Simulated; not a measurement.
input.yaml

```yaml
crystal:
  lattice:
    - [0.0, 2.3866361553, 2.3866361553]
    - [2.3866361553, 0.0, 2.3866361553]
    - [2.3866361553, 2.3866361553, 0.0]
  atoms:
    - { symbol: Mn, position: [0.125, 0.125, 0.125], spin: -1.695 }
    - { symbol: Mn, position: [0.875, 0.875, 0.875], spin: 1.695 }
hamiltonian:
  xc: revpbe
  pseudopotentials:
    kind: paw
    paw:
      Mn: "pseudopotentials/Mn.paw"
basis:
  ecutwfc: 420
  fft_grid_basis: typed
kpoints:
  mp_grid: { grid: [12, 12, 12], shift: [0, 0, 0] }
magnetization:
  spin_polarized: true
scf:
  occupations: { method: fermi_dirac, width: 0.05 }
  lower_state_search: "off"
output:
  stress: true
```

Terminal output

```
Engine: dft, x86_64-unknown-linux-gnu
Pseudopotentials: kind: paw
Pseudopotential: Mn, paw, valence charge 15, recommended cutoff 420 eV (normal) 
Functional definition: revPBE
  parameter kappa = 1.245
  parameter beta = 0.06672455060314922
  exchange = pbe_x(kappa = kappa, mu = beta*pi^2/3)
  correlation = pbe_c(beta = beta)
Crystal: 2 atoms, lattice volume = 27.189 Å³
Basis set: ecut = 420 eV, 531 PW (Γ)
Bands: 21, of which v1, the nominal top of the filled ones, is band 15 counted from 1 (14 counted from 0)
Symmetry: 24 space group operations
Space group: F-43m (ITA 216), of the structure as read, at distance tolerance 3.0e-5 Å
Magnetic group: BNS 227.130 (UNI 1632), of the structure as read, at distance tolerance 3.0e-5 Å
k-points: 72 of 1728 (time reversal used)
Non-local potential: Mn, projectors of the file, l = 0: 3, l = 1: 2, l = 2: 3, l = 3: 1
PAW form: soft (Blöchl's): semilocal exchange-correlation on the pseudo side does not see the compensation charge
PAW frozen core: Mn, regenerated for the run's functional, and the local potential with it (the file was generated under x = pbe(κ = 0.804, μ = 0.2195149727645171), c = pbe(β = 0.06672455060314922))
PAW one-centre angular grid: Mn, 590 points (default); XC on 64 Gauss nodes
Initial density: superposition of atomic densities (chi_scale 0.1, normalization cell)
Starting moments: Σ|m| = 3.39 μB on 2 of 2 sites
Starting magnetic order: antiferromagnet; an inversion exchanges its spin sublattices: spin-degenerate at every k-point
Initial wavefunctions: pseudopotential atomic-orbital guess
Functional: x = revpbe(κ = 1.245, μ = 0.2195149727645171), c = pbe(β = 0.06672455060314922)
iter 1 solved again at ethr=2.67e-3 eV; its pass at ethr=3.10e-3 eV (dr2=8.00e-1 eV) is discarded
SCF iter   1: F=—  HF=-7801.313622 eV  |F-HF|=—  |Δ(HF+E_count)|=         —  Δρ=3.92e-2 (↑3.92e-2 ↓3.92e-2)  dr2=8.04e-1  dr2_m=1.57e-1  M=-0.000 μB ∫|m|=2.716 μB  β_m=0.30  ethr=2.67e-3  ⟨swp⟩=1.0  Hψ=15630  notcnv=0
spin=Collinear: Kerker preconditioning applied to the charge; magnetization (m = ρ↑ − ρ↓) channel mixes plain (no charge-response kernel on spin).
SCF iter   2: F=—  HF=-7801.298399 eV  |F-HF|=—  |Δ(HF+E_count)|=   1.52e-2  Δρ=3.15e-2 (↑3.15e-2 ↓3.15e-2)  dr2=4.98e-1  dr2_m=1.08e-1  M=0.000 μB ∫|m|=2.676 μB  β_m=0.30  ethr=2.67e-3  ⟨swp⟩=2.0  Hψ=3790  notcnv=0
SCF iter   3: F=—  HF=-7801.206247 eV  |F-HF|=—  |Δ(HF+E_count)|=   9.22e-2  Δρ=1.83e-2 (↑1.83e-2 ↓1.83e-2)  dr2=2.21e-2  dr2_m=7.51e-2  M=-0.000 μB ∫|m|=2.641 μB  β_m=0.30  ethr=1.66e-3  ⟨swp⟩=2.4  Hψ=4936  notcnv=0
SCF iter   4: F=—  HF=-7801.217217 eV  |F-HF|=—  |Δ(HF+E_count)|=   1.10e-2  Δρ=1.40e-2 (↑1.40e-2 ↓1.39e-2)  dr2=4.87e-3  dr2_m=4.57e-2  M=0.000 μB ∫|m|=2.622 μB  β_m=0.30  ethr=7.38e-5  ⟨swp⟩=2.7  Hψ=6248  notcnv=0  defer=12
SCF iter   5: F=—  HF=-7801.231032 eV  |F-HF|=—  |Δ(HF+E_count)|=   1.38e-2  Δρ=1.14e-2 (↑1.12e-2 ↓1.14e-2)  dr2=2.12e-3  dr2_m=3.08e-2  M=-0.000 μB ∫|m|=2.599 μB  β_m=0.30  ethr=1.62e-5  ⟨swp⟩=2.4  Hψ=5321  notcnv=0  defer=12
SCF iter   6: F=—  HF=-7801.239995 eV  |F-HF|=—  |Δ(HF+E_count)|=   8.96e-3  Δρ=9.84e-3 (↑9.84e-3 ↓8.74e-3)  dr2=6.05e-4  dr2_m=2.14e-2  M=0.001 μB ∫|m|=2.574 μB  β_m=0.30  ethr=7.05e-6  ⟨swp⟩=2.0  Hψ=6024  notcnv=0  defer=12
SCF iter   7: F=—  HF=-7801.243401 eV  |F-HF|=—  |Δ(HF+E_count)|=   3.41e-3  Δρ=8.11e-3 (↑7.81e-3 ↓8.11e-3)  dr2=2.30e-4  dr2_m=1.56e-2  M=-0.000 μB ∫|m|=2.551 μB  β_m=0.30  ethr=2.02e-6  ⟨swp⟩=2.5  Hψ=5142  notcnv=0  defer=12
SCF iter   8: F=—  HF=-7801.245372 eV  |F-HF|=—  |Δ(HF+E_count)|=   1.97e-3  Δρ=6.92e-3 (↑6.92e-3 ↓6.86e-3)  dr2=2.22e-5  dr2_m=1.18e-2  M=0.000 μB ∫|m|=2.529 μB  β_m=0.30  ethr=7.66e-7  ⟨swp⟩=2.0  Hψ=5623  notcnv=0  defer=12
SCF iter   9: F=—  HF=-7801.246987 eV  |F-HF|=—  |Δ(HF+E_count)|=   1.61e-3  Δρ=6.06e-3 (↑6.06e-3 ↓6.06e-3)  dr2=2.25e-5  dr2_m=9.13e-3  M=0.000 μB ∫|m|=2.508 μB  β_m=0.30  ethr=7.40e-8  ⟨swp⟩=2.7  Hψ=6013  notcnv=0  defer=12
SCF iter  10: F=—  HF=-7801.248043 eV  |F-HF|=—  |Δ(HF+E_count)|=   1.06e-3  Δρ=5.37e-3 (↑5.37e-3 ↓5.37e-3)  dr2=3.88e-6  dr2_m=7.18e-3  M=0.000 μB ∫|m|=2.488 μB  β_m=0.30  ethr=7.40e-8  ⟨swp⟩=2.0  Hψ=5272  notcnv=0  defer=12
Mixer restart at iter 10: flushing history
spin-set hold released at iteration 10 (site moments contracting): the magnetisation degrees of freedom join the quasi-Newton model from the next iteration; the mixer history was flushed
SCF iter  11: F=—  HF=-7801.248815 eV  |F-HF|=—  |Δ(HF+E_count)|=   7.72e-4  Δρ=4.80e-3 (↑4.80e-3 ↓4.80e-3)  dr2=5.11e-6  dr2_m=5.75e-3  M=0.000 μB ∫|m|=2.470 μB  β_m=0.28  ethr=1.29e-8  ⟨swp⟩=2.5  Hψ=5364  notcnv=0  defer=12
SCF iter  12: F=—  HF=-7801.250712 eV  |F-HF|=—  |Δ(HF+E_count)|=   1.90e-3  Δρ=3.26e-3 (↑3.19e-3 ↓3.26e-3)  dr2=6.52e-6  dr2_m=2.59e-3  M=-0.000 μB ∫|m|=2.399 μB  β_m=0.52  ethr=1.29e-8  ⟨swp⟩=3.0  Hψ=6765  notcnv=0  defer=12
SCF iter  13: F=—  HF=-7801.252373 eV  |F-HF|=—  |Δ(HF+E_count)|=   1.66e-3  Δρ=2.16e-3 (↑2.16e-3 ↓5.37e-4)  dr2=1.01e-3  dr2_m=3.73e-4  M=0.002 μB ∫|m|=2.282 μB  β_m=0.62  ethr=1.29e-8  ⟨swp⟩=3.4  Hψ=7528  notcnv=0  defer=16
SCF iter  14: F=—  HF=-7801.252710 eV  |F-HF|=—  |Δ(HF+E_count)|=   3.36e-4  Δρ=2.32e-3 (↑9.85e-4 ↓2.32e-3)  dr2=2.60e-3  dr2_m=1.80e-4  M=-0.003 μB ∫|m|=2.240 μB  β_m=0.59  ethr=1.29e-8  ⟨swp⟩=3.0  Hψ=6555  notcnv=0  defer=16
SCF iter  15: F=—  HF=-7801.252914 eV  |F-HF|=—  |Δ(HF+E_count)|=   2.04e-4  Δρ=8.46e-4 (↑8.38e-4 ↓8.46e-4)  dr2=1.44e-4  dr2_m=1.18e-4  M=-0.000 μB ∫|m|=2.204 μB  β_m=0.53  ethr=1.29e-8  ⟨swp⟩=3.0  Hψ=6186  notcnv=0  defer=16
SCF iter  16: F=—  HF=-7801.253071 eV  |F-HF|=—  |Δ(HF+E_count)|=   1.57e-4  Δρ=3.61e-4 (↑3.12e-4 ↓3.61e-4)  dr2=1.50e-5  dr2_m=2.23e-5  M=-0.000 μB ∫|m|=2.153 μB  β_m=0.77  ethr=1.29e-8  ⟨swp⟩=3.0  Hψ=6197  notcnv=0  defer=16
SCF iter  17: F=—  HF=-7801.253116 eV  |F-HF|=—  |Δ(HF+E_count)|=   4.58e-5  Δρ=9.85e-5 (↑7.85e-5 ↓9.85e-5)  dr2=9.10e-7  dr2_m=1.66e-6  M=-0.000 μB ∫|m|=2.123 μB  β_m=0.88  ethr=1.29e-8  ⟨swp⟩=2.7  Hψ=5470  notcnv=0  defer=16
iter 18 did not close the SCF: its close was put off for a magnetic moment that had not settled (scf_convergence_deferred on its scf_iter line)
SCF iter  18: F=-7801.253120 eV  HF=-7801.253120 eV  |F-HF|=2.07e-8  |Δ(HF+E_count)|=   4.08e-6  Δρ=1.63e-5 (↑1.63e-5 ↓1.35e-5)  dr2=5.51e-8  dr2_m=3.68e-8  M=-0.000 μB ∫|m|=2.114 μB  β_m=0.94  ethr=3.33e-10  ⟨swp⟩=3.1  Hψ=13129  notcnv=0
SCF iter  19: F=-7801.253120 eV  HF=-7801.253120 eV  |F-HF|=2.83e-9  |Δ(HF+E_count)|=   5.18e-8  Δρ=4.52e-6 (↑4.46e-6 ↓4.52e-6)  dr2=4.10e-9  dr2_m=3.68e-9  M=-0.000 μB ∫|m|=2.115 μB  ethr=1.84e-10  ⟨swp⟩=2.2  Hψ=9772  notcnv=0
SCF 1 converged in 19 iterations: F = -7801.253120 eV  dr2 = 4.10e-9
SCF converged after 19 iterations
Magnetization: -0.0000 μB (15.0000 up, 15.0000 down)
Absolute magnetization: 2.1146 μB (∫|ρ↑−ρ↓|, with the PAW one-centre terms)
Spin contamination: 0.4319 ħ² per cell (⟨S²⟩ above its minimum at these occupations)
Per-site moments (μB) at R_I (Å): [(-0.9308097769085132, 0.8525911102830919), (0.930809496077536, 0.8525911102830919)]
Free energy (F): -7801.253120 eV
Harris-Foulkes:  -7801.253120 eV  (|F-HF|=2.83e-9)
Internal energy: -7801.245388 eV  (E = F + TS)
E sigma→0 (E₀):  -7801.249254 eV
Entropy (-TS):   -0.007732 eV (-3.866 meV/atom)
Fermi energy:    15.297200 eV
--- Per-component energies (eV) ---
  E_band       = -460.764435
  E_kinetic    = 623.548156
  E_local      = -4153.908675  (includes V_loc(G=0)·N_el)
  E_nonlocal   = 483.173813
  E_hartree    = 1740.411009
  E_xc         = -230.359706
  E_vxc        = -294.798950  (∫ρ·V_xc dr)
  E_paw        = -2607.680154  (= ΣΔE_a)
  E_vpaw       = -599.606071  (= ΣTr[D̂ρ^β])
  E_aug_tail   = -0.000019  (compensation charges beyond the density's cutoff)
  E_ewald      = -3656.358749
  E_core_change = -0.071063  (= ΣΔE_core)
  E_smearing   = -0.007732  (= −TS)
  E_closure    = 0.000000  (closes the sum)
  Σ components = -7801.253120   (vs F -7801.253120, Δ=0.00e0)
--- Stress (GPa, compression-positive) ---
       27.304701       0.000000       0.000000
       -0.000000      27.304701      -0.000000
        0.000000      -0.000000      27.304701
  P = ⅓ Tr σ = 27.3047 GPa (273.047 kbar)
```

Command:

```sh
dft run input.yaml --threads 2 --pin off --max-ram 5120MiB --backend cpu --events-out ev --progress --plain --runs-dir out
```

On 2 threads of Intel(R) Xeon(R) Platinum 8488C (Sapphire Rapids) (shared host) this took about 5.5 s of wall time and 10 s of CPU time.
